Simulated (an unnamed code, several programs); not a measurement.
Zincblende PbS, relaxed with r2SCAN in the unnamed code (plane waves, PAW): the symmetry is F-43m (No. 216, cubic); conventional cell a = 6.602 Å, 35.97 Å³ an atom. Pb has 4 S at 2.86 Å; S has 4 Pb at 2.86 Å. The cell was then scaled with its shape and fractional coordinates held. No spin polarisation and no zero-point or thermal motion; the cell was built from a prototype and may be hypothetical.

```
V (Å³/atom)  E (meV/atom)
     33.811         17.13
     34.890          4.02
     35.969          0.00
     38.127         14.19
```

**Question.** Pass a cubic E = c₀ + c₁u + c₂u² + c₃u³, with u = V − 35.699 Å³, through these points.

**Answer.** c₀ = 0.22, c₁ = -1.755, c₂ = 3.498, c₃ = -0.1672 (meV and Å³).

**Question.** Where is the minimum, and what bulk modulus follows?

**Answer.** dE/du = 0 at u = +0.256, so V₀ = 35.95 Å³. B = V₀ d²E/dV² = 35.95 × (2c₂ + 6c₃u) = 35.95 × 6.740 = 242 meV/Å³, and 1 meV/Å³ is 0.16022 GPa: 39 GPa. A third-order Birch-Murnaghan fit to all five points gives 35.96 Å³ and 38 GPa.

**Question.** Predict the energy and the pressure at the withheld volume, 37.048 Å³.

**Answer.** With u = +1.349: E ≈ 3.81 meV and P = −dE/dV ≈ -1.08 GPa. The run gives 3.76 meV and, from its stress, -1.08 GPa.

Run times: 5 of the runs behind this (r2SCAN single point; inputs of 2 atoms) took 2.1 to 2.4 s of wall time each (median 2.3 s), on 2 threads of Arm Neoverse V2. Launch command: `dft run input.yaml --threads 2 --pin off --max-ram 2764MiB --backend cpu --events-out ev --progress --plain --runs-dir out`. The hosts were shared with other jobs. The unnamed code was a development build.
